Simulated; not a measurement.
Kick test of a cell of TmB2

The cell was reached from a generator's guess, though it ends in a space group that the Crystallography Open Database lists for this formula.

Level of theory: DFT PBE, scalar-relativistic, plane waves, PAW, and for the lanthanide a 4f-in-core norm-conserving potential. Cutoff 690 eV; k points 18×18×12 on the computed 3-atom cell (Γ-centred); Gaussian smearing, width 0.10 eV; no spin polarisation.

The cell below (3 atoms, space group P6/mmm (No. 191)) is relaxed within its symmetry.

```cif
data_structure
_symmetry_space_group_name_H-M 'P 1'
_symmetry_Int_Tables_number 1
_cell_length_a 3.2554
_cell_length_b 3.2554
_cell_length_c 3.7625
_cell_angle_alpha 90.000
_cell_angle_beta 90.000
_cell_angle_gamma 120.000
_cell_volume 34.53
loop_
_atom_site_label
_atom_site_type_symbol
_atom_site_fract_x
_atom_site_fract_y
_atom_site_fract_z
_atom_site_occupancy
Tm1 Tm 0.00000 0.00000 0.00000 1
B1 B 0.33333 0.66667 0.50000 1
B2 B 0.66667 0.33333 0.50000 1
```

For the test a repeat of it with 6 atoms (edges 3.26, 3.76, 5.64 Å) was strained at random (σ = 1.5 % a component), the atoms were moved at random (σ = 0.15 Å), and all was relaxed again on a coarse 6×6×4 mesh (in the run’s order of axes) with 0.20 eV smearing, with no symmetry imposed.

Task: What happens?

Result: It returns, within 1 meV/atom of the unmoved cell on that mesh and with the same symmetry when read at 0.1 Å. No instability shows in this cell; modes of other wave vectors, which need another repeat, aren't tested.

The lanthanide is trivalent by construction, without f bands, f moments or other valences.

Wall times, where recorded: PBE single point (6 atoms), 9.6 s; PBE cell relaxation (2 runs, 3 to 6 atoms), 72 s to 3.3 min each. They ran on one thread of Arm Neoverse V1. Launch command: `dft run input.yaml --threads 1 --pin off --max-ram 2560MiB --backend cpu --events-out ev --progress --plain --runs-dir out`. This isn't a like-for-like benchmark. The hosts were shared, so the times are rough. The program was a development build.
